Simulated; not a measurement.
Runs of the program on Lu2Se3. It takes space group P-3m1 (No. 164, trigonal). The conventional cell has a = 4.051 Å, b = 4.051 Å, c = 10.605 Å, α = 90.00°, β = 90.00°, γ = 120.00°. Lu (site symmetry 3m) is surrounded by 6 Se at 2.71 to 2.99 Å. Se (site symmetry 3m) is surrounded by 3 Lu at 2.71 Å. Se (site symmetry -3m) has 6 Lu at 2.99 Å as nearest neighbours. The cell was built by a generator and needn't be a form met in nature.

```tsv
task	level	cell	cutoff (eV)	target pressure (GPa)	points for each segment of the path	gap on the mesh (eV)	pressure (GPa)	largest force (eV/Å)
relaxation of cell and atoms	PBEsol	relaxed to 30 GPa	420	30	-	none	30.0	-
band structure	PBEsol	as given	420	-	14	1.86	-2.4	0.27
band structure	PBE	as given	420	-	14	1.94	(b)	-
band structure	revPBE	as given	420	-	14	2.00	(d)	0.11
relaxation of cell and atoms	PBEsol	relaxed to 20 GPa	420	20	-	none	20.0	-
band structure	LDA	as given	420	-	14	1.80	-4.3	(a)
band structure	RPBE	as given	420	-	14	2.02	1.8	0.16
band structure	r2SCAN	as given	500	-	14	2.35	-1.0	(c)
```

Alike in all rows: potentials or basis built-in PAW; no spin polarisation; k mesh 6 × 6 × 3; smearing fermi-dirac 0.05 eV.

Q: Fill in the values left out.

A: (a) 0.50; (b) 0.0; (c) 0.19; (d) 1.3.

Caveats: the PAW data sets come from PBE, with cores solved anew for the run's functional, which leaves a small shift of forces and pressure (some runs); this functional lacks dispersion, which binds the layers, so the pressure and a relaxed spacing across them are unreliable (some runs); spin-orbit coupling is left out, which moves the levels of the heavy elements (some runs); the plane-wave basis is chosen anew once the cell has moved, so the energies of steps on either side of that aren't comparable (some runs).

A k mesh can miss the band edges, and the runs leave out spin-orbit coupling on Lu, Se.

A gap of «none» marks a metal or a gap under the smearing width.

Wall times with 5 atoms in the input: revPBE band structure, 32 s; RPBE band structure, 33 s; LDA band structure, 33 s; PBEsol band structure, 34 s; PBE band structure, 54 s; r2SCAN band structure, 56 s; PBEsol cell relaxation (2 runs), 2.2 min each. They ran on 2 threads of Arm Neoverse N1. Launch command: `dft run input.yaml --threads 2 --pin off --max-ram 5632MiB --backend cpu --events-out ev --progress --plain --runs-dir out`. The times give a sense of scale, and aren't a controlled comparison. The hosts were shared, and the program was a development build.
